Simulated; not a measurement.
Computed with DFT PBE, scalar-relativistic, plane waves, PAW. All cells share a 420 eV cutoff and Γ-centred k meshes spaced at most about 0.3 Å⁻¹ (about 0.25 or finer for metals, 2π included). No spin polarisation.

These are static total energies at zero pressure.

**Question.** Which of these relaxed structures of ScSn3Se is the lowest in energy?
A. Space group P6/mmm (No. 191), hexagonal, a = 6.127 Å, c = 5.136 Å. Sc is surrounded by 2 Se at 2.57 Å and 6 Sn at 3.06 Å; Sn has 4 Sn at 3.06 Å and 2 Sc at 3.06 Å; Se has 2 Sc at 2.57 Å.
B. Space group Pm-3m (No. 221), cubic, a = 5.427 Å. Sc is surrounded by 12 Sn at 3.84 Å; around Sn lie 2 Se at 2.71 Å, 4 Sc at 3.84 Å and 8 Sn at 3.84 Å; around Se lie 6 Sn at 2.71 Å.
C. Space group Pm-3m (No. 221), cubic, a = 5.563 Å. Sc is surrounded by 6 Sn at 2.78 Å; Sn is surrounded by 2 Sc at 2.78 Å, 4 Se at 3.93 Å and 8 Sn at 3.93 Å; Se is surrounded by 12 Sn at 3.93 Å (long contacts).

**Answer.** A. The next of these, B, lies 0.60 eV/atom higher. Forms: A P6/mmm; B antiperovskite type, Pm-3m; C antiperovskite type, Pm-3m. Counting Sc or Sn atoms around Se (for each partner element, those within 1.25 times its shortest distance or 1.15 times the sum of covalent radii, where it is the nearest in units of that sum or under 1.3; the shortest distance is added where it is long for a bond): A has Se 2; B has Se 6; C has Se 12 from 3.9 Å. All come from invented guesses. The lowest form computed isn't among them: it has space group P-6m2 (No. 187), 26.6 Å³/atom and lies 196 meV/atom below the best shown.

A magnetic state wasn't ruled out in cells without spin, among them P6/mmm, Pm-3m at 32.0 Å³/atom, Pm-3m at 34.4 Å³/atom. Cells relaxed within their symmetry can be saddle points. Some candidate types were left out of the draw beforehand, so a known form may be missing.
